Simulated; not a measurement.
The calculation used an electronic-structure code, DFT PBE, scalar-relativistic, plane waves, PAW. Cutoff 420 eV, Γ-centred meshes of about 0.25 Å⁻¹ or finer for metals and 0.3 Å⁻¹ for insulators (2π included), Gaussian smearing. No spin polarisation.

These are static total energies at zero pressure.

Two relaxed structures of RbTlS:

A.

```cif
data_structure
_symmetry_space_group_name_H-M 'P4/nmm:1'
_symmetry_Int_Tables_number 129
_cell_length_a 5.4093
_cell_length_b 5.4093
_cell_length_c 7.5765
_cell_angle_alpha 90.000
_cell_angle_beta 90.000
_cell_angle_gamma 90.000
_cell_volume 221.69
loop_
_atom_site_label
_atom_site_type_symbol
_atom_site_symmetry_multiplicity
_atom_site_Wyckoff_symbol
_atom_site_fract_x
_atom_site_fract_y
_atom_site_fract_z
_atom_site_occupancy
Rb1 Rb 2 a 0.50000 0.50000 0.00000 1
Tl1 Tl 2 b 0.50000 0.50000 0.50000 1
S1 S 2 c 0.50000 0.00000 0.26051 1
```

B.

```cif
data_structure
_symmetry_space_group_name_H-M 'R3m:H'
_symmetry_Int_Tables_number 160
_cell_length_a 5.8459
_cell_length_b 5.8459
_cell_length_c 11.2945
_cell_angle_alpha 90.000
_cell_angle_beta 90.000
_cell_angle_gamma 120.000
_cell_volume 334.28
loop_
_atom_site_label
_atom_site_type_symbol
_atom_site_symmetry_multiplicity
_atom_site_Wyckoff_symbol
_atom_site_fract_x
_atom_site_fract_y
_atom_site_fract_z
_atom_site_occupancy
Rb1 Rb 3 a 0.33333 0.66667 0.54611 1
Tl1 Tl 3 a 0.33333 0.66667 0.01452 1
S1 S 3 a 0.33333 0.66667 0.26140 1
```

Task: Which would you expect to be lower, and how large is the difference?

Result: B is lower, by 26 meV/atom. A has space group P4/nmm (No. 129), 36.9 Å³/atom and a gap of 0.82 eV on its mesh; B has space group R3m (No. 160), 37.1 Å³/atom and a gap of 1.79 eV. Counting S atoms around Rb and Tl (those within 1.25 times the shortest such distance or 1.15 times the sum of covalent radii, 1.27 where that leaves under three; the shortest distance is added where it exceeds 1.18 times the sum of covalent radii), A has Rb 4, Tl 4 from 3.3 Å and B has Rb 4, Tl 1. In A, Rb is surrounded by 4 S at 3.35 Å, 2 Tl at 3.79 Å and 4 Rb at 3.82 Å; Tl is surrounded by 4 S at 3.26 Å, 2 Rb at 3.79 Å and 4 Tl at 3.82 Å; around S lie 4 Tl at 3.26 Å and 4 Rb at 3.35 Å. In B, Rb is surrounded by 1 S at 3.22 Å, 3 S at 3.42 Å, 3 Tl at 3.70 Å and 3 Tl at 4.05 Å; Tl has 1 S at 2.79 Å, 3 S at 3.51 Å, 3 Rb at 3.70 Å and 3 Rb at 4.05 Å; S has 1 Tl at 2.79 Å, 1 Rb at 3.22 Å, 3 Rb at 3.42 Å and 3 Tl at 3.51 Å. Both come from trial cells of a structure search, whose lowest cell (R3m, 36.3 Å³/atom) lies 66 meV/atom below the lower of the two.

Spin–orbit coupling, which can matter for Tl, is left out. Kohn–Sham gaps at this level usually fall short of measured ones. The missing spin–orbit coupling can work the other way here. With atoms moved at random, B (by 66 meV/atom) fell into a lower structure. A had no clear such test and can be a saddle point. Some candidate types were left out of the draw beforehand, so a known form may be missing.

Timing: 3 of the runs behind this (PBE cell relaxation; inputs of 3 to 6 atoms) took 26 to 48 s of wall time each, on one thread of Intel Xeon Platinum 8259CL (Skylake/Cascade Lake). Launch command: `dft run input.yaml --threads 1 --pin off --max-ram 2560MiB --backend cpu --events-out ev --progress --plain --runs-dir out`. The hosts were shared with other jobs. The program was a development build.
